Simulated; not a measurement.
input.yaml

```yaml
crystal:
  lattice:
    - [0.0, 3.0473280896, 3.0473280896]
    - [3.0473280896, 0.0, 3.0473280896]
    - [3.0473280896, 3.0473280896, 0.0]
  atoms:
    - { symbol: Ag, position: [0.125, 0.125, 0.125] }
    - { symbol: Ag, position: [0.875, 0.875, 0.875] }
hamiltonian:
  xc: r2scan
  pseudopotentials:
    kind: paw_fr
    paw:
      Ag: "pseudopotentials/Ag.paw"
basis:
  ecutwfc: 500
  fft_grid_basis: typed
kpoints:
  mp_grid: { grid: [9, 9, 9], shift: [0, 0, 0] }
magnetization:
  noncollinear: true
  spin_orbit: true
scf:
  occupations: { method: fermi_dirac, width: 0.1 }
```

and its output:

```
Engine: dft, x86_64-unknown-linux-gnu
Pseudopotentials: kind: paw_fr
Pseudopotential: Ag, paw_fr, valence charge 19, recommended cutoff 500 eV (meta_gga) 
Functional definition: r2SCAN
  parameter k0 = 0.174
  parameter k1 = 0.065
  parameter a1 = 4.9479
  exchange = r2scan_x(k0 = k0, k1 = k1, a1 = a1)
  correlation = r2scan_c
non-collinear run that drives no moment, with spin-orbit: no starting moment large enough to seed its density (crystal.atoms[].spin), no starting occupations that ask for one, no magnetisation constraint and no magnetic field, so the semilocal B_xc is pinned to zero
Crystal: 2 atoms, lattice volume = 56.596 Å³
Basis set: ecut = 500 eV, 1459 PW (Γ), exchange–correlation on 128×128×128 points (64 copies of the dense FFT grid, shifted against one another)
Bands: 46, of which v1, the nominal top of the filled ones, is band 38 counted from 1 (37 counted from 0)
Symmetry: 48 space group operations + 48 with time reversal
Magnetic group: BNS 227.129 (UNI 1631), of the structure as read, at distance tolerance 3.8e-5 Å
k-points: 35 of 729
Projection manifold: j_resolved (fully-relativistic pseudo-atomic orbitals)
Non-local potential: Ag, projectors of the file, l = 0: 3, l = 1: 4, l = 2: 4, l = 3: 2
PAW form: soft (Blöchl's): semilocal exchange-correlation on the pseudo side does not see the compensation charge
PAW frozen core: Ag, regenerated for the run's functional (the file was generated under x = pbe(κ = 0.804, μ = 0.2195149727645171), c = pbe(β = 0.06672455060314922))
PAW one-centre angular grid: Ag, 590 points (default); XC on 224 Gauss nodes
Initial density: superposition of atomic densities (chi_scale 0.1, normalization cell)
Initial wavefunctions: pseudopotential atomic-orbital guess
Functional: x = r2scan, c = r2scan; τ floored in thin density (d = 2e-4 eV/Å³)
iter 1 solved again at ethr=1.03e-3 eV; its pass at ethr=3.10e-3 eV (dr2=3.91e-1 eV) is discarded
SCF iter   1: F=—  HF=-15190.893106 eV  |F-HF|=—  |Δ(HF+E_count)|=         —  Δρ=2.82e-2  dr2=4.74e-1  dr2_τ=2.56e-3  dr2_m=0.00e0 (ungated)  ethr=1.03e-3  |M|=0.00e0 ∫|m|=0.00e0 μB  |m|>n=0.0e0 m-floor=0.0e0 τ_xc=0.0e0  β_m=0.30  ⟨swp⟩=1.2  Hψ=5074  notcnv=0
SCF iter   2: F=—  HF=-15190.811021 eV  |F-HF|=—  |Δ(HF+E_count)|=   8.21e-2  Δρ=1.53e-2  dr2=1.54e-1  dr2_τ=1.11e-3  dr2_m=0.00e0 (ungated)  ethr=1.03e-3  |M|=0.00e0 ∫|m|=0.00e0 μB  |m|>n=0.0e0 m-floor=0.0e0 τ_xc=0.0e0  β_m=0.47  ⟨swp⟩=3.1  Hψ=1303  notcnv=0
SCF iter   3: F=—  HF=-15190.790517 eV  |F-HF|=—  |Δ(HF+E_count)|=   2.05e-2  Δρ=3.64e-3  dr2=5.09e-3  dr2_τ=1.32e-4  dr2_m=0.00e0 (ungated)  ethr=4.04e-4  |M|=0.00e0 ∫|m|=0.00e0 μB  |m|>n=0.0e0 m-floor=0.0e0 τ_xc=0.0e0  β_m=0.69  ⟨swp⟩=2.2  Hψ=1357  notcnv=0  defer=8
SCF iter   4: F=—  HF=-15190.793852 eV  |F-HF|=—  |Δ(HF+E_count)|=   3.33e-3  Δρ=9.75e-4  dr2=4.55e-4  dr2_τ=3.81e-6  dr2_m=0.00e0 (ungated)  ethr=1.34e-5  |M|=0.00e0 ∫|m|=0.00e0 μB  |m|>n=0.0e0 m-floor=0.0e0 τ_xc=0.0e0  β_m=0.83  ⟨swp⟩=2.0  Hψ=1560  notcnv=0  defer=10
SCF iter   5: F=—  HF=-15190.793813 eV  |F-HF|=—  |Δ(HF+E_count)|=   3.89e-5  Δρ=7.97e-5  dr2=2.30e-6  dr2_τ=4.46e-8  dr2_m=0.00e0 (ungated)  ethr=1.20e-6  |M|=0.00e0 ∫|m|=0.00e0 μB  |m|>n=0.0e0 m-floor=0.0e0 τ_xc=0.0e0  β_m=0.92  ⟨swp⟩=2.1  Hψ=1209  notcnv=0  defer=10
SCF iter   6: F=—  HF=-15190.793884 eV  |F-HF|=—  |Δ(HF+E_count)|=   7.10e-5  Δρ=1.99e-5  dr2=2.28e-7  dr2_τ=3.25e-9  dr2_m=0.00e0 (ungated)  ethr=6.05e-9  |M|=0.00e0 ∫|m|=0.00e0 μB  |m|>n=0.0e0 m-floor=0.0e0 τ_xc=0.0e0  β_m=0.92  ⟨swp⟩=2.0  Hψ=1376  notcnv=0  defer=10
SCF iter   7: F=-15190.793884 eV  HF=-15190.793884 eV  |F-HF|=1.89e-9  |Δ(HF+E_count)|=   4.54e-8  Δρ=2.35e-6  dr2=2.31e-9  dr2_τ=3.94e-11  dr2_m=0.00e0 (ungated)  ethr=2.63e-10  |M|=0.00e0 ∫|m|=0.00e0 μB  |m|>n=0.0e0 m-floor=0.0e0 τ_xc=0.0e0  ⟨swp⟩=2.1  Hψ=1615  notcnv=0
SCF 1 converged in 7 iterations: F = -15190.793884 eV  dr2 = 2.31e-9
SCF converged after 7 iterations
Magnetization: |M| = 0.0000 μB,  M = (+0.0000, +0.0000, +0.0000) μB
Absolute magnetization: 0.0000 μB (∫|m|)
  site 0: m = (+0.0000, +0.0000, +0.0000) μB, |m| = 0.0000 μB  (R = 1.09 Å)
  site 1: m = (+0.0000, +0.0000, +0.0000) μB, |m| = 0.0000 μB  (R = 1.09 Å)
Free energy (F): -15190.793884 eV
Harris-Foulkes:  -15190.793884 eV  (|F-HF|=1.89e-9)
Internal energy: -15190.777245 eV  (E = F + TS)
E sigma→0 (E₀):  -15190.785564 eV
Entropy (-TS):   -0.016638 eV (-8.319 meV/atom)
Fermi energy:    8.477203 eV
--- Per-component energies (eV) ---
  E_band       = -824.418647
  E_kinetic    = 1056.986247
  E_local      = -6557.353905  (includes V_loc(G=0)·N_el)
  E_nonlocal   = 161.019638
  E_hartree    = 2928.606985
  E_xc         = -354.496143
  E_vxc        = -523.073241  (∫ρ·V_xc dr)
  E_paw        = -7829.997128  (= ΣΔE_a)
  E_vpaw       = -857.439811  (= ΣTr[D̂ρ^β])
  E_aug_tail   = 0.000113  (compensation charges beyond the density's cutoff)
  E_vtau       = 38.223641  (kinetic-family band-sum trace: ∫τ·v_τ [+ j·A + Jᵃ·Aᵃ] dr)
  E_ewald      = -4594.523582
  E_core_change = -1.019469  (= ΣΔE_core)
  E_smearing   = -0.016638  (= −TS)
  E_closure    = -0.000000  (closes the sum)
  Σ components = -15190.793884   (vs F -15190.793884, Δ=0.00e0)
```

Launched by

```sh
dft run input.yaml --threads 1 --pin off --max-ram 3584MiB --backend cpu --events-out ev --progress --plain --runs-dir out
```

On 1 thread of Intel(R) Xeon(R) Platinum 8259CL CPU @ 2.50GHz (Skylake/Cascade Lake) (shared host) this took about 27 s of wall time and 27 s of CPU time.
